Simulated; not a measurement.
Level of theory: DFT PBE, scalar-relativistic, plane waves, PAW. All cells share a 420 eV cutoff and Γ-centred k meshes spaced at most about 0.3 Å⁻¹ (about 0.25 or finer for metals, 2π included). No spin polarisation.

Each guess is relaxed in cell and atoms at zero pressure, on a coarse mesh first where it starts far from rest and then on a converged one. The steps can't lower the symmetry of the start, but it can rise. Energies are static (0 K, no zero-point motion).

Two unrelaxed guesses for BeCd3S2:

A.

```xyz
6
Lattice="-2.7310 2.7310 4.7257 2.7310 -2.7310 4.7257 2.7310 2.7310 -4.7257" Properties=species:S:1:pos:R:3 pbc="T T T"
Be    0.0000    0.0000    0.0000
Cd    0.0000    0.0000    4.7257
Cd    0.0000    2.7310    0.0000
Cd    2.7310    0.0000    0.0000
S     0.0000    2.7310    2.3628
S     2.7310    0.0000    2.3628
```

B.

```xyz
6
Lattice="4.6585 0.0000 0.0000 0.0000 4.6585 0.0000 0.0000 0.0000 6.6340" Properties=species:S:1:pos:R:3 pbc="T T T"
Be    0.0000    0.0000    3.3170
Cd    2.3292    2.3292    0.0000
Cd    0.0000    0.0000    0.0000
Cd    2.3292    2.3292    3.3170
S     0.0000    2.3292    1.7773
S     2.3292    0.0000    4.8567
```

Question: Where do they end, and which end is lower?

Answer: B ends lower, by 0.69 eV/atom. A: I4/mmm at 23.5 Å³/atom → I4/mmm at 26.7 Å³/atom; B: P-4m2 at 24.0 Å³/atom → P-4m2 at 26.6 Å³/atom. Counting S atoms around Be and Cd (those within 1.25 times the shortest such distance or 1.15 times the sum of covalent radii, 1.27 where that leaves under three; the shortest distance is added where it exceeds 1.18 times the sum of covalent radii; a slash parts the counts of unlike sites), the end of A has Be 8 from 3.8 Å, Cd 2/8 from 3.8 Å and the end of B has Be 4 from 2.5 Å, Cd 4/4 from 3.9 Å. End of A. Conventional cell: a = 5.758 Å, c = 9.655 Å. Be has 4 Cd at 2.88 Å; around Cd on a site of symmetry 4/mmm lie 4 Cd at 2.88 Å; S is surrounded by 2 Cd at 2.41 Å; 1 more site not described. End of B. Conventional cell: a = 4.114 Å, c = 9.442 Å. Around Be lie 4 S at 2.46 Å and 4 Cd at 2.91 Å; Cd on its first site is surrounded by 4 Cd at 2.91 Å; S is surrounded by 2 Be at 2.46 Å and 2 Cd at 2.46 Å; 2 more sites not described.

Ends held by symmetry can be saddle points. No dispersion correction is applied, so the spacing and binding between layers, chains or molecules are poorly described (P-4m2), and this can change margins and order among such cells.
